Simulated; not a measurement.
**Ordered cells of (Ge,Sn)O2 on the tetragonal HfO2 lattice**

Small ordered supercells, each relaxed with r2SCAN in a plane-wave code; x is the share of Sn. They stand for particular orderings, not for the random alloy. Computed values alone, no measurements; non-magnetic cells, some hypothetical.

SnGe3O8 (Pmm2, 12 atoms, coordination lost):
Space group Pmm2 (No. 25). a = 3.640 Å, b = 6.006 Å, c = 5.922 Å, α = 90.00°, β = 90.00°, γ = 90.00°
```json
{"atom": "Ge", "site": "1c", "symmetry": "mm2", "x": "0.5000", "y": "0.0000", "z": "0.5707"}
{"atom": "Ge", "site": "2g", "symmetry": "m..", "x": "0.0000", "y": "0.7526", "z": "0.9448"}
{"atom": "O", "site": "2h", "symmetry": "m..", "x": "0.5000", "y": "0.7777", "z": "0.3771"}
{"atom": "O", "site": "1a", "symmetry": "mm2", "x": "0.0000", "y": "0.0000", "z": "0.1069"}
{"atom": "O", "site": "1a", "symmetry": "mm2", "x": "0.0000", "y": "0.0000", "z": "0.6722"}
{"atom": "O", "site": "2h", "symmetry": "m..", "x": "0.5000", "y": "0.7591", "z": "0.8359"}
{"atom": "Sn", "site": "1d", "symmetry": "mm2", "x": "0.5000", "y": "0.5000", "z": "0.5372"}
{"atom": "O", "site": "1b", "symmetry": "mm2", "x": "0.0000", "y": "0.5000", "z": "0.1121"}
{"atom": "O", "site": "1b", "symmetry": "mm2", "x": "0.0000", "y": "0.5000", "z": "0.6853"}
```

SnGeO4 (P-4m2, 6 atoms, coordination lost):
Space group P-4m2 (No. 115). a = 3.368 Å, b = 3.368 Å, c = 5.679 Å, α = 90.00°, β = 90.00°, γ = 90.00°
```tsv
atom	site	symmetry	x	y	z
Sn	1c	-4m2	0.5000	0.5000	0.5000
Ge	1a	-4m2	0.0000	0.0000	0.0000
O	2g	2mm.	0.5000	0.0000	0.6727
O	2g	2mm.	0.0000	0.5000	0.8595
```

Sn3GeO8 (Pmm2, 12 atoms, coordination lost):
Space group Pmm2 (No. 25). a = 3.736 Å, b = 6.474 Å, c = 5.616 Å, α = 90.00°, β = 90.00°, γ = 90.00°
```tsv
atom	site	symmetry	x	y	z
Sn	2h	m..	0.5000	0.2474	0.5363
Ge	1a	mm2	0.0000	0.0000	0.9570
O	1c	mm2	0.5000	0.0000	0.3459
O	2g	m..	0.0000	0.2263	0.1414
O	2g	m..	0.0000	0.2410	0.6799
O	1c	mm2	0.5000	0.0000	0.8419
Sn	1b	mm2	0.0000	0.5000	0.9865
O	1d	mm2	0.5000	0.5000	0.3314
O	1d	mm2	0.5000	0.5000	0.8221
```

d is direct, i indirect.
```
                                       cell      x  volume (Å³/atom)            gap, PBE (eV)         gap, r2SCAN (eV)        gap, PBE+SOC (eV)
SnGe3O8 (Pmm2, 12 atoms, coordination lost)  0.250             10.79  1.87 i (Z–U (0.60) → Γ)  2.44 i (Z–U (0.58) → Γ)  1.87 i (Z–U (0.58) → Γ)
 SnGeO4 (P-4m2, 6 atoms, coordination lost)  0.500             10.74           0.99 i (M → Γ)           1.56 i (M → Γ)           0.99 i (M → Γ)
Sn3GeO8 (Pmm2, 12 atoms, coordination lost)  0.750             11.32  0.96 i (Z–U (0.30) → Γ)  1.50 i (Z–U (0.31) → Γ)  0.96 i (Z–U (0.31) → Γ)
```

Only the levels marked +SOC include spin-orbit coupling.

Where an edge lies off the special points, it is a point of the mesh or the k point where a search put PBE's edge or least direct gap, reused for the other functionals, whose own edges may lie a little apart.

Cost: 15 timed runs behind this (inputs of 6 to 12 atoms) took 4.8 s to 2.2 min of wall time each (median 13 s), on 2 to 4 threads of AMD EPYC 7R13 (Zen 3) or Arm Neoverse V2, plus one NVIDIA H100 GPU for 10 of the runs. Of these: PBE band structure (3 runs), 4.8 to 9.1 s each on 2 to 4 threads, plus one NVIDIA H100 GPU for 2 of the runs; r2SCAN single point (3 runs), 8 to 8.8 s each on 2 to 4 threads, plus one NVIDIA H100 GPU for 2 of the runs; r2SCAN relaxation (3 runs), 22 to 48 s each on 2 to 4 threads, plus one NVIDIA H100 GPU for 2 of the runs; PBE relaxation (3 runs), 62 s to 2.2 min each on 2 to 4 threads, plus one NVIDIA H100 GPU for 2 of the runs. Each time covers all that its run computed. The hosts were shared, and the program was a development build.
